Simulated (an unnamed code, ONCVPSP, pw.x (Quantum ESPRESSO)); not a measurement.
What a changed setting does to a pw.x run (bcc Li)

Potential: optimised norm-conserving Vanderbilt (ONCV), ONCVPSP 4.0.1, LDA (Perdew-Wang 92); core [He], reference 2s1; waves: 2s: rc 3.10 bohr, ncon 4, nbas 8, qcut 2 1/bohr, 2 projectors, debl 3.9 Ha; p scattering state at 0.08 Ha: rc 3.05 bohr, ncon 4, nbas 7, qcut 3.1 1/bohr, 2 projectors, debl 1.1 Ha; d scattering state at 0.32 Ha: rc 3.20 bohr, ncon 3, nbas 8, qcut 2.6 1/bohr, 2 projectors, debl 1.5 Ha; local part: polynomial inside 2.05 bohr (lpopt 5, dvloc0 0 Ha); core correction: Teter function fitted to the true core (icmod 2), fcfact 0.35. In the p channel the program set the typed energies aside and used 0.050, 1.150 Ha.

The reference run (k-mesh 14³, cutoffs 50/200 Ry, Fermi–Dirac 0.01 Ry, mixing_beta 0.4, conv_thr 1e-9, no spin) gives 0.14 GPa at 19.087 Å³/atom, where all-electron LAPW gives -0.02 GPa. This run, with its own iteration cap, changes tot_charge to -2, a wrong or extreme entry chosen on purpose.

```
&control
  calculation='scf', prefix='x', pseudo_dir='./', outdir='./tmp', tstress=.true., disk_io='none'
/
&system
  ibrav=0, nat=1, ntyp=1, ecutwfc=50, ecutrho=200, nbnd=7,
  occupations='smearing', smearing='fd', degauss=0.01, tot_charge=-2
/
&electrons
  conv_thr=1e-09, mixing_beta=0.4, electron_maxstep=70
/
ATOMIC_SPECIES
Li 1.0 Li.UPF
CELL_PARAMETERS angstrom
  -1.68354952 1.68354952 1.68354952
  1.68354952 -1.68354952 1.68354952
  1.68354952 1.68354952 -1.68354952
ATOMIC_POSITIONS crystal
Li 0.0000 0.0000 0.0000
K_POINTS automatic
14 14 14 0 0 0
```

```bash
pw.x < Li.scf.in > Li.scf.out
```

Task: How does the run end?

Result: It converges in 4 iterations; the free energy moves by +3.60 eV/atom and the pressure by +67.13 GPa. The cell is charged against a uniform background, so energy and pressure depend on the zero of the potential and are not those of the crystal.

```
Message from routine setup:
     using ibrav=0 with symmetry is DISCOURAGED, use correct ibrav instead
     lattice parameter (alat)  =       5.5104  a.u.
     unit-cell volume          =     128.8055 (a.u.)^3
     number of electrons       =         3.00
     number of Kohn-Sham states=            7
     kinetic-energy cutoff     =      50.0000  Ry
     charge density cutoff     =     200.0000  Ry
     scf convergence threshold =      1.0E-09
     Exchange-correlation= SLA  PW   NOGX NOGC
     number of k points=   104  Fermi-Dirac smearing, width (Ry)=  0.0100
     iteration #  1     ecut=    50.00 Ry     beta= 0.40
     total energy              =      -0.36436303 Ry
     estimated scf accuracy    <       0.00074884 Ry
     iteration #  2     ecut=    50.00 Ry     beta= 0.40
     total energy              =      -0.36438254 Ry
     estimated scf accuracy    <       0.00025672 Ry
     iteration #  3     ecut=    50.00 Ry     beta= 0.40
     total energy              =      -0.36439259 Ry
     estimated scf accuracy    <       0.00000172 Ry
     iteration #  4     ecut=    50.00 Ry     beta= 0.40
     the Fermi energy is     3.2431 ev
!    total energy              =      -0.36439315 Ry
     estimated scf accuracy    <          7.2E-10 Ry
     smearing contrib. (-TS)   =      -0.00182206 Ry
     The total energy is F=E-TS. E is the sum of the following terms:
     one-electron contribution =       1.88599507 Ry
     hartree contribution      =       0.00384144 Ry
     xc contribution           =      -1.68046143 Ry
     ewald contribution        =      -0.57194618 Ry
     convergence has been achieved in   4 iterations
          total   stress  (Ry/bohr**3)                   (kbar)     P=      672.70
     Message from routine punch:
     Nothing written, as per user request (disk_io='none')
```

The run took about 2.8 s on one core of a shared host (AMD EPYC 9R45 96-Core Processor, 96 threads, 376 GiB, load 54).

Quantum ESPRESSO was version 7.5.
